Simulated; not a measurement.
Theory: DFT PBE, scalar-relativistic, plane waves, PAW. All cells share a 420 eV cutoff and Γ-centred k meshes spaced at most about 0.3 Å⁻¹ (about 0.25 or finer for metals, 2π included). No spin polarisation.

All energies are static (0 K, no zero-point motion).

Task: Order these relaxed structures of Al₃B₂As by energy, lowest first, with the energy over the lowest of them.
1. Space group I4/mmm (No. 139), tetragonal, a = 3.837 Å, c = 12.693 Å. Al on a site of symmetry -4m2 has 4 B at 2.19 Å and 4 Al at 2.71 Å; Al on a site of symmetry 4/mmm is surrounded by 2 B at 2.12 Å and 4 As at 2.71 Å; B has 5 Al at 2.12–2.19 Å; around As lie 4 Al at 2.71 Å.
2. Space group P4mm (No. 99), tetragonal, a = 2.812 Å, c = 10.055 Å. Around Al on its first site lie 4 B at 2.45 Å and 9 Al at 2.72–2.94 Å; Al on its second site has 4 B at 2.37 Å, 5 Al at 2.72–2.81 Å and 4 As at 3.06 Å; B on its first site has 4 Al at 2.40 Å, 4 As at 2.48 Å and 4 B at 2.81 Å; As has 4 B at 2.48 Å, 4 As at 2.81 Å, 1 Al at 2.84 Å and 4 Al at 3.06 Å; 2 more sites not described.
3. Space group P-62m (No. 189), hexagonal, a = 6.507 Å, c = 2.817 Å. Al is surrounded by 2 B at 2.10 Å and 2 As at 2.71 Å; B has 3 Al at 2.10 Å; As is surrounded by 6 Al at 2.71 Å and 2 As at 2.82 Å.

Result: 1 (0 meV/atom), 3 (159 meV/atom), 2 (221 meV/atom). Counting Al or B atoms around As (for each partner element, those within 1.25 times its shortest distance or 1.15 times the sum of covalent radii, where it is the nearest in units of that sum or under 1.3; the shortest distance is added where it exceeds 1.18 times the sum of covalent radii): cell 1 has As 4; cell 3 has As 6; cell 2 has As 9 from 2.5 Å. All come from invented guesses. Shaken at random and relaxed again, cell 1 falls into a cell with space group C2 (No. 5), 0.34 eV/atom lower and the lowest form computed, so it is a saddle point or a shallow minimum. Even the lowest of the cells shown lies +0.43 eV/atom against the elements.

No dispersion correction is applied, so the spacing and binding between layers, chains or molecules are poorly described (P4mm), and this can change margins and order among such cells. Cells without such a test can be saddle points. Some candidate types were left out of the draw beforehand, so a known form may be missing.
